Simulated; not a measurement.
Level of theory: DFT PBE, scalar-relativistic, plane waves, PAW. Several structures of Zr4Cl were relaxed, and the powder pattern of one of them was computed from 10° to 70° in 2θ (λ = 1.5406 Å; lines under 1 % are left out).

Cu Kα1 powder pattern (kinematic, no thermal factors).
```tsv
2θ (°)	relative intensity
15.52	2
21.55	6
22.48	1
31.33	70
34.04	57
34.54	21
34.66	100
41.18	4
43.76	22
43.91	12
45.88	22
47.79	9
49.87	2
51.76	2
53.55	14
55.22	9
57.03	3
57.11	21
58.34	24
63.37	19
63.72	4
65.30	6
65.38	7
66.90	2
68.22	3
68.41	2
```

Task: Which structure gives it?
A.

```cif
data_structure
_symmetry_space_group_name_H-M 'Pm-3m'
_symmetry_Int_Tables_number 221
_cell_length_a 4.8306
_cell_length_b 4.8306
_cell_length_c 4.8306
_cell_angle_alpha 90.000
_cell_angle_beta 90.000
_cell_angle_gamma 90.000
_cell_volume 112.72
loop_
_atom_site_label
_atom_site_type_symbol
_atom_site_symmetry_multiplicity
_atom_site_Wyckoff_symbol
_atom_site_fract_x
_atom_site_fract_y
_atom_site_fract_z
_atom_site_occupancy
Zr1 Zr 3 d 0.50000 0.00000 0.00000 1
Zr2 Zr 1 b 0.50000 0.50000 0.50000 1
Cl1 Cl 1 a 0.00000 0.00000 0.00000 1
```

B.

```cif
data_structure
_symmetry_space_group_name_H-M 'Cmmm'
_symmetry_Int_Tables_number 65
_cell_length_a 7.9055
_cell_length_b 8.2412
_cell_length_c 3.4197
_cell_angle_alpha 90.000
_cell_angle_beta 90.000
_cell_angle_gamma 90.000
_cell_volume 222.80
loop_
_atom_site_label
_atom_site_type_symbol
_atom_site_symmetry_multiplicity
_atom_site_Wyckoff_symbol
_atom_site_fract_x
_atom_site_fract_y
_atom_site_fract_z
_atom_site_occupancy
Zr1 Zr 4 h 0.74707 0.00000 0.50000 1
Zr2 Zr 4 i 0.50000 0.80085 0.00000 1
Cl1 Cl 2 a 0.00000 0.00000 0.00000 1
```

C.

```cif
data_structure
_symmetry_space_group_name_H-M 'P-3m1'
_symmetry_Int_Tables_number 164
_cell_length_a 3.2812
_cell_length_b 3.2812
_cell_length_c 25.7127
_cell_angle_alpha 90.000
_cell_angle_beta 90.000
_cell_angle_gamma 120.000
_cell_volume 239.74
loop_
_atom_site_label
_atom_site_type_symbol
_atom_site_symmetry_multiplicity
_atom_site_Wyckoff_symbol
_atom_site_fract_x
_atom_site_fract_y
_atom_site_fract_z
_atom_site_occupancy
Zr1 Zr 2 d 0.66667 0.33333 0.34815 1
Zr2 Zr 2 d 0.33333 0.66667 0.04950 1
Zr3 Zr 2 d 0.66667 0.33333 0.14940 1
Zr4 Zr 2 d 0.33333 0.66667 0.24916 1
Cl1 Cl 2 d 0.33333 0.66667 0.41884 1
```

Result: B. Its strongest line, at 2θ = 34.66°, has d = λ/(2 sin θ) = 2.586 Å and is the (2 0 1) reflection of the conventional Cmmm cell with a = 7.906 Å, b = 8.241 Å, c = 3.420 Å. The others have their strongest lines at 32.1° (A); 36.1° (C).

The cells needn't be stable.
